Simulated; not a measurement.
**Ti4AlN3 under strain: Electrostatic potentials at the Ti nuclei**

Cell: a structure deposited in the COD, relaxed with PBE at fixed cell and then changed (z compressed by 3 %, ions relaxed).

```
Ti Al N
1.0
     2.99100    0.00000    0.00000
    -1.49550    2.59028    0.00000
     0.00000    0.00000   22.69412
Ti Al N
8 2 6
Direct
  0.00000 0.00000 0.15566
  0.00000 0.00000 0.65566
  0.00000 0.00000 0.34434
  0.00000 0.00000 0.84434
  0.33333 0.66667 0.05428
  0.66667 0.33333 0.55428
  0.33333 0.66667 0.44572
  0.66667 0.33333 0.94572
  0.33333 0.66667 0.25000
  0.66667 0.33333 0.75000
  0.00000 0.00000 0.00000
  0.00000 0.00000 0.50000
  0.66667 0.33333 0.10644
  0.33333 0.66667 0.60644
  0.66667 0.33333 0.39356
  0.33333 0.66667 0.89356
```

Atom numbers follow the list; atoms alike are taken as one site, whose name carries the number of the first.

The numbers come from a DFT calculation (PBE, plane waves and PAW, scalar-relativistic, 420 eV cutoff, Γ-centred 14×14×2 k-points, Fermi–Dirac smearing 0.05 eV).

The potential at a nucleus is that of all electrons and the other nuclei. A higher potential binds the core electrons more strongly, so differences between sites of one element are the initial-state part of core-level shifts.

Q: Rank the Ti sites by the potential at the nucleus, lowest first, and give each against the lowest.
A. atom 1: 3 N at 2.06 Å
B. atom 5: 6 N at 2.09–2.12 Å

A: A (0.00 V), B (0.70 V).

At this changed cell the PBE pressure is 7 GPa.

Cost: the run behind this (16 atoms in its input) took 33 s on 4 threads of Intel Xeon Platinum 8259CL (Skylake/Cascade Lake), with a peak memory of 1.1 GiB. Launch command: `dft run input.yaml --threads 4 --pin off --max-ram 8192MiB --backend cpu --events-out ev --progress --plain --runs-dir out`. The host was shared, and the program was a development build.
